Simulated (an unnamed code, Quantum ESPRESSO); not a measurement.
# Mode couplings of CdAg in the L10 ordering in a second program, part 2 of 5

Each step names its level of theory.

So far. Step 2 (Tight relaxation): The largest force is now zero by symmetry and the largest stress component 6.9e-4 GPa. Step 3 (Second program, ground state): With these potentials, mesh and smearing the cell is at -0.52 GPa. The relaxed cell has a = 3.162, c = 3.888 Å (conventional setting).

The structure was built from a prototype and need not be the compound's stable phase.

### 4. Second program, linear response: Gaussian smearing of 0.2 eV

Level of this step: DFT PBE, scalar-relativistic, plane waves, GBRV ultrasoft pseudopotentials (Quantum ESPRESSO).

ph.x gives each mode's frequency and linewidth; λ of a mode follows from Gaussian double-delta sums over the k mesh, here at four widths.

File ph.in:

```
phonons and couplings
&INPUTPH
  prefix          = 'x'
  outdir          = './tmp'
  tr2_ph          = 1.0d-15
  fildyn          = 'x.dyn'
  fildvscf        = 'dvscf'
  ldisp           = .true.
  nq1             = 2
  nq2             = 2
  nq3             = 2
  electron_phonon = 'simple'
  el_ph_ngauss    = 0
  el_ph_sigma     = 0.00734986
  el_ph_nsigma    = 4
  alpha_mix(1)    = 0.5
  amass(1)        = 107.8682
  amass(2)        = 112.414
/
```

Launch:

```
> OMP_NUM_THREADS=1 mpirun -n 4 ph.x -nk 4 -in ph.in > ph.x.log
```

The program printed:

```text
[banner, memory and clock lines left out]
Program PHONON v.7.5

     ./tmp/x.save/

     IMPORTANT: XC functional enforced from input :
     Exchange-correlation= PBE
                           (   1   4   3   4   0   0   0)
     Any further DFT definition will be discarded
     Please, verify this is what you really want

     G-vector sticks info

     negative rho (up, down):  2.222E-02 0.000E+00
     Reading collected, re-writing distributed wavefunctions in ./tmp/

     Dynamical matrices for ( 2, 2, 2)  uniform grid of q-points
     (   6 q-points):
       N         xq(1)         xq(2)         xq(3)
       1   0.000000000   0.000000000   0.000000000
       2   0.000000000   0.000000000  -0.406655939
       3   0.000000000  -0.500000000   0.000000000
       4   0.000000000  -0.500000000  -0.406655939
       5  -0.500000000  -0.500000000   0.000000000
       6  -0.500000000  -0.500000000  -0.406655939

     Number and degeneracy of irreps per q-point
       N         xq(1)         xq(2)         xq(3)   N irreps
       1   0.000000000   0.000000000   0.000000000       4
        1   1   2   2
       2   0.000000000   0.000000000  -0.406655939       4
        1   2   1   2
       3   0.000000000  -0.500000000   0.000000000       6
     No degeneracy
       4   0.000000000  -0.500000000  -0.406655939       6
     No degeneracy
       5  -0.500000000  -0.500000000   0.000000000       4
        1   1   2   2
       6  -0.500000000  -0.500000000  -0.406655939       4
        1   2   1   2

     Saving dvscf to file. Distribute only q points, not irreducible representations.

     Calculation of q =    0.0000000   0.0000000   0.0000000

     phonons and couplings

     bravais-lattice index     =            6
     lattice parameter (alat)  =       5.9749  a.u.
     unit-cell volume          =     262.2614 (a.u.)^3
     number of atoms/cell      =            2
     number of atomic types    =            2
     kinetic-energy cut-off    =      45.0000  Ry
     charge density cut-off    =     360.0000  Ry
     convergence threshold     =      1.0E-15
     beta                      =       0.5000
     number of iterations used =            4
     Exchange-correlation= PBE
                           (   1   4   3   4   0   0   0)

     celldm(1)=    5.97490  celldm(2)=    0.00000  celldm(3)=    1.22954
     celldm(4)=    0.00000  celldm(5)=    0.00000  celldm(6)=    0.00000

     crystal axes: (cart. coord. in units of alat)
               a(1) = (  1.0000  0.0000  0.0000 )
               a(2) = (  0.0000  1.0000  0.0000 )
               a(3) = (  0.0000  0.0000  1.2295 )

     reciprocal axes: (cart. coord. in units 2 pi/alat)
               b(1) = (  1.0000  0.0000  0.0000 )
               b(2) = (  0.0000  1.0000  0.0000 )
               b(3) = (  0.0000  0.0000  0.8133 )

     Atoms inside the unit cell:

     Cartesian axes

     site n.  atom      mass           positions (alat units)
        1  Ag    107.8682   tau(    1) = (    0.00000    0.00000    0.00000  )
        2  Cd    112.4140   tau(    2) = (    0.50000    0.50000    0.61477  )

     Computing dynamical matrix for
                    q = (   0.0000000   0.0000000   0.0000000 )

     17 Sym.Ops. (with q -> -q+G )

     G cutoff =  325.5396  (  30189 G-vectors)     FFT grid: ( 40, 40, 45)
     G cutoff =  162.7698  (  10715 G-vectors)  smooth grid: ( 25, 25, 32)

     number of k points=    40  Gaussian smearing, width (Ry)=  0.0147

     PseudoPot. # 1 for Ag read from file:
     ./pseudo/Ag.upf
     Pseudo is Ultrasoft + core correction, Zval = 19.0
     Using radial grid of  887 points,  6 beta functions with:
                l(1) =   0
                l(2) =   0
                l(3) =   1
                l(4) =   1
                l(5) =   2
                l(6) =   2
     Q(r) pseudized with  6 coefficients,  rinner =    1.300   1.300   1.300
                                                       1.300   1.300

     PseudoPot. # 2 for Cd read from file:
     ./pseudo/Cd.upf
     Pseudo is Ultrasoft + core correction, Zval = 12.0
     Using radial grid of  889 points,  6 beta functions with:
                l(1) =   0
                l(2) =   0
                l(3) =   1
                l(4) =   1
                l(5) =   2
                l(6) =   2
     Q(r) pseudized with  6 coefficients,  rinner =    1.000   1.000   1.000
                                                       1.000   1.000

     Mode symmetry, D_4h(4/mmm) point group:

     Atomic displacements:
     There are    4 irreducible representations

     Representation     1      1 modes -  To be done

     Representation     2      1 modes -  To be done

     Representation     3      2 modes -  To be done

     Representation     4      2 modes -  To be done

     Alpha used in Ewald sum =   2.8000

     negative rho (up, down):  2.222E-02 0.000E+00

     Representation #   1 mode #   1

     Self-consistent Calculation

     Pert. #  1: Fermi energy shift (Ry) =     0.0000E+00     0.0000E+00

      thresh= 1.000E-02 alpha_mix =  0.500 |ddv_scf|^2 =  1.232E-04

     Pert. #  1: Fermi energy shift (Ry) =     0.0000E+00     0.0000E+00

      thresh= 1.110E-03 alpha_mix =  0.500 |ddv_scf|^2 =  5.523E-06

     Pert. #  1: Fermi energy shift (Ry) =     0.0000E+00     0.0000E+00

      thresh= 2.350E-04 alpha_mix =  0.500 |ddv_scf|^2 =  1.183E-07

     Pert. #  1: Fermi energy shift (Ry) =     0.0000E+00     0.0000E+00

      thresh= 3.439E-05 alpha_mix =  0.500 |ddv_scf|^2 =  4.121E-09

     Pert. #  1: Fermi energy shift (Ry) =     0.0000E+00     0.0000E+00

      thresh= 6.420E-06 alpha_mix =  0.500 |ddv_scf|^2 =  3.343E-11

     Pert. #  1: Fermi energy shift (Ry) =     0.0000E+00     0.0000E+00

      thresh= 5.782E-07 alpha_mix =  0.500 |ddv_scf|^2 =  6.563E-13

     Pert. #  1: Fermi energy shift (Ry) =     0.0000E+00     0.0000E+00

      thresh= 8.101E-08 alpha_mix =  0.500 |ddv_scf|^2 =  5.731E-14

     Pert. #  1: Fermi energy shift (Ry) =     0.0000E+00     0.0000E+00

      thresh= 2.394E-08 alpha_mix =  0.500 |ddv_scf|^2 =  7.638E-16

     End of self-consistent calculation

     Convergence has been achieved

     Representation #   2 mode #   2

     Self-consistent Calculation

     Pert. #  1: Fermi energy shift (Ry) =     0.0000E+00     0.0000E+00

      thresh= 1.000E-02 alpha_mix =  0.500 |ddv_scf|^2 =  3.592E-05

     Pert. #  1: Fermi energy shift (Ry) =     0.0000E+00     0.0000E+00

      thresh= 5.993E-04 alpha_mix =  0.500 |ddv_scf|^2 =  1.967E-06

     Pert. #  1: Fermi energy shift (Ry) =     0.0000E+00     0.0000E+00

      thresh= 1.403E-04 alpha_mix =  0.500 |ddv_scf|^2 =  1.325E-08

[...]
k =-0.1667-1.0000-0.8133 (  1331 PWs)   bands (ev):

[...]
k =-0.5000-0.5000 0.0000 (  1308 PWs)   bands (ev):

[...]
k =-1.0000-1.0000-0.4067 (  1336 PWs)   bands (ev):

[...]
k =-0.5000-0.5000 0.1356 (  1328 PWs)   bands (ev):

[...]
30.4782  31.5770

          k =-1.0000-1.0000-0.2711 (  1344 PWs)   bands (ev):

[...]
28.4009  36.1084

          k =-0.5000-0.5000 0.2711 (  1316 PWs)   bands (ev):

[...]
34.0963  35.3120

          k =-1.0000-1.0000-0.1356 (  1340 PWs)   bands (ev):

[...]
5.6684   6.0030   8.7644   9.0728   9.8162   9.8162  10.0573  13.9976
    21.5178  21.5178  22.4995  26.2561  26.4230  28.7030  30.0223  30.0223
    30.3508  35.2793

          k =-0.5000-0.5000-0.4067 (  1376 PWs)   bands (ev):

   -78.2480 -41.7372 -41.7208 -41.7208   4.8671   5.0758   5.0758   5.7188
     5.9938   8.4504   8.6605   8.6605   9.9474  10.4652  16.6427  17.7194
    17.7194  18.0966  18.0966  18.6752  18.8733  19.4024  36.3134  36.3134
    36.4736  36.4736

          k =-1.0000-1.0000-0.8133 (  1327 PWs)   bands (ev):

   -78.2509 -41.7395 -41.6946 -41.6946   4.7002   4.8592   5.4531   5.4531
     5.6603   5.6760   8.7991   9.1020   9.9073   9.9073  10.0715  15.8581
    20.1283  21.0021  21.0021  26.2406  26.4012  29.0831  31.1007  31.1007
    31.9391  35.2143

     the Fermi energy is    14.2435 ev

     Writing config to output data dir ./tmp/_ph0/x.q_6/x.save/ :
     XML data file

     phonons and couplings

     bravais-lattice index     =            6
     lattice parameter (alat)  =       5.9749  a.u.
     unit-cell volume          =     262.2614 (a.u.)^3
     number of atoms/cell      =            2
     number of atomic types    =            2
     kinetic-energy cut-off    =      45.0000  Ry
     charge density cut-off    =     360.0000  Ry
     convergence threshold     =      1.0E-15
     beta                      =       0.5000
     number of iterations used =            4
     Exchange-correlation= PBE
                           (   1   4   3   4   0   0   0)

     celldm(1)=    5.97490  celldm(2)=    0.00000  celldm(3)=    1.22954
     celldm(4)=    0.00000  celldm(5)=    0.00000  celldm(6)=    0.00000

     crystal axes: (cart. coord. in units of alat)
               a(1) = (  1.0000  0.0000  0.0000 )
               a(2) = (  0.0000  1.0000  0.0000 )
               a(3) = (  0.0000  0.0000  1.2295 )

     reciprocal axes: (cart. coord. in units 2 pi/alat)
               b(1) = (  1.0000  0.0000  0.0000 )
               b(2) = (  0.0000  1.0000  0.0000 )
               b(3) = (  0.0000  0.0000  0.8133 )

     Atoms inside the unit cell:

     Cartesian axes

     site n.  atom      mass           positions (alat units)
        1  Ag    107.8682   tau(    1) = (    0.00000    0.00000    0.00000  )
        2  Cd    112.4140   tau(    2) = (    0.50000    0.50000    0.61477  )

     Computing dynamical matrix for
                    q = (  -0.5000000  -0.5000000  -0.4066559 )

     17 Sym.Ops. (with q -> -q+G )

     G cutoff =  325.5396  (  30189 G-vectors)     FFT grid: ( 40, 40, 45)
     G cutoff =  162.7698  (  10715 G-vectors)  smooth grid: ( 25, 25, 32)

     number of k points=    80  Gaussian smearing, width (Ry)=  0.0147

     PseudoPot. # 1 for Ag read from file:
     ./pseudo/Ag.upf
     Pseudo is Ultrasoft + core correction, Zval = 19.0
     Using radial grid of  887 points,  6 beta functions with:
[...]
l(5) =   2
                l(6) =   2
     Q(r) pseudized with  6 coefficients,  rinner =    1.300   1.300   1.300
                                                       1.300   1.300

     PseudoPot. # 2 for Cd read from file:
     ./pseudo/Cd.upf
     Pseudo is Ultrasoft + core correction, Zval = 12.0
     Using radial grid of  889 points,  6 beta functions with:
                l(1) =   0
                l(2) =   0
                l(3) =   1
                l(4) =   1
                l(5) =   2
                l(6) =   2
     Q(r) pseudized with  6 coefficients,  rinner =    1.000   1.000   1.000
                                                       1.000   1.000

     Mode symmetry, D_4h(4/mmm) point group:

     Atomic displacements:
     There are    4 irreducible representations

     Representation     1      1 modes -  To be done

     Representation     2      2 modes -  To be done

     Representation     3      1 modes -  To be done

     Representation     4      2 modes -  To be done

     Alpha used in Ewald sum =   2.8000

     negative rho (up, down):  2.222E-02 0.000E+00

     Representation #   1 mode #   1

     Self-consistent Calculation

[...]
End of self-consistent calculation

     Convergence has been achieved

     Representation #   2 modes #   2   3

     Self-consistent Calculation

[...]
End of self-consistent calculation

     Convergence has been achieved

     Representation #   3 mode #   4

     Self-consistent Calculation

[...]
End of self-consistent calculation

     Convergence has been achieved

     Representation #   4 modes #   5   6

     Self-consistent Calculation

      thresh= 1.000E-02 alpha_mix =  0.500 |ddv_scf|^2 =  3.985E-05

      thresh= 6.313E-04 alpha_mix =  0.500 |ddv_scf|^2 =  1.076E-06

      thresh= 1.037E-04 alpha_mix =  0.500 |ddv_scf|^2 =  2.982E-08

      thresh= 1.727E-05 alpha_mix =  0.500 |ddv_scf|^2 =  8.455E-11

      thresh= 9.195E-07 alpha_mix =  0.500 |ddv_scf|^2 =  2.451E-12

      thresh= 1.566E-07 alpha_mix =  0.500 |ddv_scf|^2 =  1.603E-13

      thresh= 4.004E-08 alpha_mix =  0.500 |ddv_scf|^2 =  1.811E-15

      thresh= 4.256E-09 alpha_mix =  0.500 |ddv_scf|^2 =  2.084E-17

     End of self-consistent calculation

     Convergence has been achieved

     Number of q in the star =    1
     List of q in the star:
          1  -0.500000000  -0.500000000  -0.406655939

     Diagonalizing the dynamical matrix

     q = (   -0.500000000  -0.500000000  -0.406655939 )

 **************************************************************************
     freq (    1) =       2.560808 [THz] =      85.419357 [cm-1]
     freq (    2) =       2.583231 [THz] =      86.167319 [cm-1]
     freq (    3) =       2.646753 [THz] =      88.286187 [cm-1]
     freq (    4) =       2.646753 [THz] =      88.286187 [cm-1]
     freq (    5) =       3.195768 [THz] =     106.599348 [cm-1]
     freq (    6) =       3.195768 [THz] =     106.599348 [cm-1]
 **************************************************************************

     Mode symmetry, D_4h(4/mmm) point group:

     freq (   1-   1) =         85.4  [cm-1]   --> A_2u X_4' M_4'
     freq (   2-   2) =         86.2  [cm-1]   --> B_2g X_3  M_3
     freq (   3-   4) =         88.3  [cm-1]   --> E_u  X_5' M_5'
     freq (   5-   6) =        106.6  [cm-1]   --> E_g  X_5  M_5

     Gaussian Broadening:   0.007 Ry, ngauss=   0
     DOS =  8.912647 states/spin/Ry/Unit Cell at Ef= 14.229449 eV
     double delta at Ef =  0.000000
[...]
Gaussian Broadening:   0.015 Ry, ngauss=   0
     DOS =  6.386047 states/spin/Ry/Unit Cell at Ef= 14.243470 eV
     double delta at Ef =  1.245407
[...]
Gaussian Broadening:   0.022 Ry, ngauss=   0
     DOS =  5.047632 states/spin/Ry/Unit Cell at Ef= 14.251498 eV
     double delta at Ef = 17.143850
[...]
lambda(    5)=  0.0215   gamma=    1.06 GHz
     lambda(    6)=  0.0215   gamma=    1.06 GHz

     Gaussian Broadening:   0.029 Ry, ngauss=   0
     DOS =  4.474510 states/spin/Ry/Unit Cell at Ef= 14.251429 eV
     double delta at Ef = 33.203090
     lambda(    1)=  0.0361   gamma=    1.01 GHz
     lambda(    2)=  0.0804   gamma=    2.29 GHz
     lambda(    3)=  0.0544   gamma=    1.63 GHz
     lambda(    4)=  0.0544   gamma=    1.63 GHz
     lambda(    5)=  0.0497   gamma=    2.17 GHz
     lambda(    6)=  0.0497   gamma=    2.17 GHz
```

Hardware: 4 MPI ranks of Arm Neoverse V1, shared host.

This step gave:

* highest frequency, solved or plainly interpolated: 150.3 cm⁻¹
* omega log against width: 16.45, 14.22, 12.21, 11.16 meV, at widths 0.1 to 0.4 eV

As ph.x prints them, no sum rule imposed; at the zone centre the sum is no linewidth. Double-delta sums:

```csv
q1,q2,q3,star,mode,omega (meV),"lambda_q, sigma 0.1 eV","lambda_q, sigma 0.2 eV","lambda_q, sigma 0.3 eV","lambda_q, sigma 0.4 eV",half width at sigma 0.2 (meV)
0,0,0,1,1,0.6062,0,0,0,0,3.31e-4
0,0,0,1,2,0.6062,0,0,0,0,3.31e-4
0,0,0,1,3,0.6947,0,0,0,0,0
0,0,0,1,4,12.37,0.2251,0.1929,0.1272,0.0855,0.04355
0,0,0,1,5,12.37,0.2251,0.1929,0.1272,0.0855,0.04355
0,0,0,1,6,16.84,0,0,1.00e-4,0.002,0
0,0,-0.5,1,1,8.816,0,0,1.00e-4,0.0023,0
0,0,-0.5,1,2,8.816,0,0,1.00e-4,0.0023,0
0,0,-0.5,1,3,9.001,0,0,1.00e-4,0.0017,0
0,0,-0.5,1,4,9.001,0,0,1.00e-4,0.0017,0
0,0,-0.5,1,5,12.73,0,0,1.00e-4,0.0024,0
0,0,-0.5,1,6,14.17,0,0,1.00e-4,0.0013,0
0,-0.5,0,2,1,9.044,0,0,1.00e-4,0.0011,0
0,-0.5,0,2,2,9.155,0,0,1.00e-4,0.0011,0
0,-0.5,0,2,3,10.93,0,0,0.0035,0.0148,0
0,-0.5,0,2,4,11.27,0,0,0.0043,0.0178,0
0,-0.5,0,2,5,12.85,0,0,0.0017,0.0063,0
0,-0.5,0,2,6,16.02,0,0,0.0012,0.0045,0
0,-0.5,-0.5,2,1,2.97,0,2.00e-4,9.00e-4,0.0101,0
0,-0.5,-0.5,2,2,5.259,0,0.0048,0.0149,0.0219,2.07e-4
0,-0.5,-0.5,2,3,9.566,0,5.00e-4,0.0014,0.0015,4.14e-5
0,-0.5,-0.5,2,4,10.1,0,1.00e-4,2.00e-4,4.00e-4,0
0,-0.5,-0.5,2,5,17.41,0,2.00e-4,7.00e-4,0.0012,8.27e-5
0,-0.5,-0.5,2,6,18.64,0,5.00e-4,0.0016,0.0023,2.48e-4
-0.5,-0.5,0,1,1,7.07,0.0025,0.0401,0.0502,0.0436,0.002936
-0.5,-0.5,0,1,2,7.07,0.0025,0.0401,0.0502,0.0436,0.002936
-0.5,-0.5,0,1,3,11.29,0,0,0,0,0
-0.5,-0.5,0,1,4,11.7,0,0,0,0,0
-0.5,-0.5,0,1,5,16.55,0.3347,0.2254,0.1512,0.1078,0.09103
-0.5,-0.5,0,1,6,16.55,0.3347,0.2254,0.1512,0.1078,0.09103
-0.5,-0.5,-0.5,1,1,10.59,0,8.00e-4,0.0162,0.0361,1.24e-4
-0.5,-0.5,-0.5,1,2,10.68,0,0.003,0.0392,0.0804,4.96e-4
-0.5,-0.5,-0.5,1,3,10.95,0,0.0017,0.0262,0.0544,2.89e-4
-0.5,-0.5,-0.5,1,4,10.95,0,0.0017,0.0262,0.0544,2.89e-4
-0.5,-0.5,-0.5,1,5,13.22,0,0.001,0.0215,0.0497,2.48e-4
-0.5,-0.5,-0.5,1,6,13.22,0,0.001,0.0215,0.0497,2.48e-4
```

Mean over the q mesh without its centre; few wavevectors enter, so none of the widths can be taken as converged. Table of coupling constant λ, lambda by Gaussian width:

```csv
Gaussian width (eV),"coupling constant λ, lambda"
0.100,0.0963
0.200,0.0790
0.300,0.0879
0.400,0.115
```

λ runs from 0.0963 at 0.1 eV to 0.115 at 0.4 eV.

(Continued in part 3 of 5.)

[Logs are printed without paths, hosts, clocks, repeated set-up lines and the standing remarks that a program may print on its own settings, such as how far it seeks lower states.]

[Hosts, paths, dates, database ids (printed as entryN), source tags and the programs' standing remarks are cut or masked in the printed files.]
